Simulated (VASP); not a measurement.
Input of a VASP 6.6.1 run:

File INCAR:

```
PREC     = Accurate       # precision mode
ENCUT    = 520            # plane-wave cutoff, eV
EDIFF    = 1E-6           # SCF threshold, eV
ISMEAR   = 0              # smearing method
SIGMA    = 0.05           # smearing width, eV
LREAL    = F              # projectors in reciprocal space
LASPH    = T              # aspherical terms in the spheres
NELM     = 60             # most SCF steps
ALGO     = Normal         # electronic algorithm
ISIF     = 2              # what is computed and relaxed
LWAVE    = F              # write WAVECAR
LCHARG   = F              # write CHGCAR
GGA      = PE             # functional
IBRION   = 2              # ionic algorithm
NSW      = 60             # ionic steps
EDIFFG   = -0.005         # ionic threshold
```

Contents of KPOINTS:

```
Automatic mesh
0
Gamma
  1 1 1
```

POSCAR

```
HF
1.0
   10.0000000000      0.0000000000      0.0000000000
    0.0000000000     10.5000000000      0.0000000000
    0.0000000000      0.0000000000     11.0000000000
F H
1 1
Direct
    0.5000000000      0.5000000000      0.5424495909
    0.5000000000      0.5000000000      0.4575504091
```

Potentials or basis: VASP PAW PBE potentials, release 64 (F, H).

The run is started by

```sh
$ cat potpaw_PBE.64/F/POTCAR potpaw_PBE.64/H/POTCAR > POTCAR
$ mpirun -np 1 vasp_std > vasp.out
```

Problem. What does it give for the energy gained by relaxing?

Solution. 0.2 meV/atom.

Problem. What does it give for the gap between the frontier levels?

Solution. 8.48 eV.

The path:
```
step  energy change (eV)  largest force (eV/Å)  pressure (GPa)
   1              0.0000                0.2173            0.00
   2              0.0075                0.9031           -0.05
   3             -0.0004                0.0003           -0.01
```

The PBE relaxation behind this (2 atoms in its input) took 3.3 min (wall time) on one MPI rank of AMD EPYC 7R43 (Zen 3). The host was shared with other jobs.
